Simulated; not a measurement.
# P started on a Si site in diamond Si, 64 atoms, charge −1

Level of theory: DFT, PBEsol, PAW, plane waves.

Command:

```sh
dft run in.yaml --threads 32 --pin off --max-ram 171000MiB --runs-dir r --events-out ev --progress --plain --backend cuda --devices 0,
```

The input less its lattice and atoms:

```yaml
crystal:
  symmetry: { detect: false }
kpoints:
  mp_grid: { grid: [1, 1, 1], shift: [0.25, 0.25, 0.25] }
hamiltonian:
  xc: pbesol
total_charge: -1
scf:
  occupations: { method: fermi_dirac, width: 0.01 }
relax:
  f_tol: 0.03
  max_steps: 80
  escape_saddle: false
  adjacent_minimum: "off"
output:
  forces: true
  eigenvalues: true
  populations: true
  charged_corrections: { epsilon: 11.7 }
```

Start:

```xyz
64
Lattice="10.8656 0.0000 0.0000 0.0000 10.8656 0.0000 0.0000 0.0000 10.8656" Properties=species:S:1:pos:R:3 pbc="T T T"
Si    0.0104    0.0228    0.0025
Si    0.0187    0.0362    5.4253
Si   10.8321    5.4145   10.8573
Si    0.0113    5.4348    5.4578
Si    5.4114    0.0396    0.0044
Si    5.4285   10.8374    5.4612
Si    5.4241    5.4382    0.0198
Si    1.3856    1.3324    1.3350
Si    1.3440    1.3546    6.7885
Si    1.3706    6.7833    1.3421
Si    1.3789    6.7867    6.8372
Si    6.7550    1.3427    1.3878
Si    6.7969    1.3602    6.7897
Si    6.8151    6.8163    1.3569
Si    6.8120    6.7863    6.7811
Si    2.7330    2.7310    0.0340
Si    2.7141    2.7482    5.4348
Si    2.7135    8.1746   10.8389
Si    2.6790    8.1582    5.4451
Si    8.1141    2.7300    0.0249
Si    8.1478    2.7201    5.4125
Si    8.1126    8.1545   10.8569
Si    8.1507    8.1429    5.4347
Si    4.0340    4.0634    1.3093
Si    4.0820    4.0768    6.7764
Si    4.0622    9.5146    1.3399
Si    4.0771    9.5023    6.7888
Si    9.4988    4.0525    1.3264
Si    9.5539    4.0641    6.8045
Si    9.5174    9.4937    1.3791
Si    9.5161    9.4642    6.7926
Si    2.7104   10.8645    2.7168
Si    2.6889    0.0235    8.1418
Si    2.7253    5.4477    2.7058
Si    2.7382    5.3908    8.1647
Si    8.1585   10.8620    2.7043
Si    8.1264    0.0340    8.1267
Si    8.1407    5.4145    2.7237
Si    8.1237    5.4541    8.1718
Si    4.1005    1.3506    4.0552
Si    4.1051    1.3602    9.5120
Si    4.0734    6.8266    4.1193
Si    4.0808    6.7630    9.4906
Si    9.4894    1.3650    4.0686
Si    9.5410    1.3690    9.5063
Si    9.5420    6.7745    4.0926
Si    9.4910    6.8236    9.5026
Si   10.8528    2.7192    2.7188
Si    0.0031    2.7462    8.1676
Si    0.0179    8.1870    2.7175
Si    0.0035    8.1591    8.1209
Si    5.4086    2.7103    2.7141
Si    5.4181    2.7219    8.1546
Si    5.3918    8.1373    2.7181
Si    5.4523    8.1470    8.1543
Si    1.3533    4.0910    4.0747
Si    1.3613    4.0969    9.4855
Si    1.3514    9.5384    4.0851
Si    1.3696    9.4618    9.5059
Si    6.7791    4.1001    4.0698
Si    6.7731    4.0830    9.5240
Si    6.7817    9.4955    4.0423
Si    6.7611    9.4850    9.4833
P     5.4801    5.4648    5.4190
```

Steps:

```
 step  energy less the first (eV)  largest force component (eV/Å)
start                       0.000                           1.095
    1                      -0.570                           0.357
    2                      -0.617                           0.041
    3                      -0.618                           0.016
```

A structure on the way, about -0.57 eV from the start:

```
Si P
1.0
    10.86558    0.00000    0.00000
     0.00000   10.86558    0.00000
     0.00000    0.00000   10.86558
Si P
63 1
Direct
  0.99968 0.00024 0.99999
  0.99972 0.00035 0.49897
  0.99814 0.49949 0.99870
  0.00064 0.50000 0.50068
  0.49857 0.00067 0.99925
  0.50048 0.00010 0.50038
  0.50018 0.49964 0.00060
  0.12545 0.12475 0.12517
  0.12514 0.12547 0.62533
  0.12580 0.62582 0.12594
  0.12611 0.62641 0.62687
  0.62494 0.12581 0.12585
  0.62676 0.12554 0.62611
  0.62638 0.62626 0.12619
  0.62451 0.62392 0.62322
  0.25000 0.25111 0.00059
  0.25019 0.25120 0.49861
  0.24923 0.75077 0.99822
  0.25031 0.75060 0.50024
  0.74964 0.25092 0.00018
  0.74909 0.25190 0.50004
  0.74869 0.75054 0.99950
  0.74934 0.74906 0.49818
  0.37379 0.37411 0.12379
  0.37514 0.37349 0.62691
  0.37436 0.87440 0.12462
  0.37549 0.87635 0.62466
  0.87423 0.37467 0.12500
  0.87668 0.37469 0.62570
  0.87439 0.87541 0.12624
  0.87434 0.87317 0.62495
  0.24971 0.99904 0.24994
  0.24956 0.00051 0.74998
  0.25046 0.49921 0.25041
  0.25160 0.49998 0.75071
  0.74982 0.00031 0.25029
  0.75010 0.99980 0.74968
  0.75049 0.50025 0.25126
  0.74854 0.49858 0.74883
  0.37521 0.12501 0.37457
  0.37587 0.12666 0.87485
  0.37615 0.62839 0.37458
  0.37598 0.62512 0.87531
  0.87320 0.12704 0.37530
  0.87536 0.12546 0.87554
  0.87665 0.62499 0.37599
  0.87291 0.62630 0.87371
  0.99857 0.25029 0.25017
  0.99920 0.25053 0.75064
  0.99916 0.75133 0.25020
  0.99886 0.75080 0.74953
  0.49821 0.25011 0.25072
  0.50065 0.25052 0.75053
  0.50000 0.75137 0.25009
  0.49891 0.75001 0.74888
  0.12460 0.37514 0.37474
  0.12578 0.37568 0.87309
  0.12541 0.87487 0.37515
  0.12513 0.87427 0.87471
  0.62545 0.37678 0.37497
  0.62547 0.37514 0.87561
  0.62558 0.87559 0.37459
  0.62450 0.87380 0.87358
  0.49887 0.49980 0.49850
```

End:

```
Si P
1.0
    10.86558    0.00000    0.00000
     0.00000   10.86558    0.00000
     0.00000    0.00000   10.86558
Si P
63 1
Cartesian
  10.8612 10.8648 10.8619
  10.8475 10.8535 5.4172
  10.8476 5.4216 10.8499
  0.0034 5.4380 5.4348
  5.4164 10.8534 10.8496
  5.4350 0.0073 5.4343
  5.4352 5.4376 0.0038
  1.3627 1.3675 1.3647
  1.3619 1.3668 6.7920
  1.3623 6.7963 1.3636
  1.3729 6.8075 6.8038
  6.7922 1.3671 1.3635
  6.8041 1.3761 6.8043
  6.8040 6.8076 1.3735
  6.7727 6.7767 6.7722
  2.7152 2.7213 10.8525
  2.7187 2.7233 5.4172
  2.7132 8.1523 10.8627
  2.7285 8.1577 5.4359
  8.1481 2.7177 10.8629
  8.1510 2.7345 5.4368
  8.1501 8.1557 10.8579
  8.1360 8.1409 5.4084
  4.0730 4.0768 1.3588
  4.0717 4.0731 6.8148
  4.0740 9.4981 1.3702
  4.0748 9.5203 6.7985
  9.4935 4.0775 1.3711
  9.5157 4.0787 6.7985
  9.5065 9.5113 1.3633
  9.4940 9.4983 6.7991
  2.7171 10.8565 2.7175
  2.7140 0.0012 8.1482
  2.7198 5.4217 2.7206
  2.7296 5.4400 8.1534
  8.1486 0.0018 2.7145
  8.1521 10.8614 8.1512
  8.1531 5.4404 2.7305
  8.1367 5.4129 8.1366
  4.0731 1.3620 4.0740
  4.0733 1.3745 9.4948
  4.0731 6.8183 4.0715
  4.0752 6.8024 9.5175
  9.4929 1.3755 4.0748
  9.5069 1.3670 9.5081
  9.5163 6.8025 4.0756
  9.4937 6.8044 9.4946
  10.8520 2.7209 2.7178
  10.8613 2.7175 8.1483
  10.8612 8.1521 2.7142
  10.8574 8.1552 8.1508
  5.4167 2.7238 2.7206
  5.4368 2.7320 8.1543
  5.4368 8.1583 2.7289
  5.4084 8.1405 8.1369
  1.3583 4.0773 4.0733
  1.3686 4.0784 9.4941
  1.3689 9.4985 4.0735
  1.3630 9.5115 9.5066
  6.8106 4.0779 4.0732
  6.7993 4.0784 9.5163
  6.7991 9.5210 4.0745
  6.7993 9.4995 9.4941
  5.4068 5.4114 5.4076
```

The run converged.

Time: 4 s of wall time on one NVIDIA GB300 with 32 processor threads, on a host shared with other runs; peak host memory 1.9 GiB.

Problem. How much energy did the relaxation gain, and which atom moved most?

Solution. 0.62 eV in 3 steps, from a start with small random displacements; atom 64 (P) moved 0.09 Å, the median atom 0.04 Å (drift of the whole cell removed).

The run had no spin, and a state with a moment may lie lower. The one k point has no symmetry partners, which can distort the end along one axis.
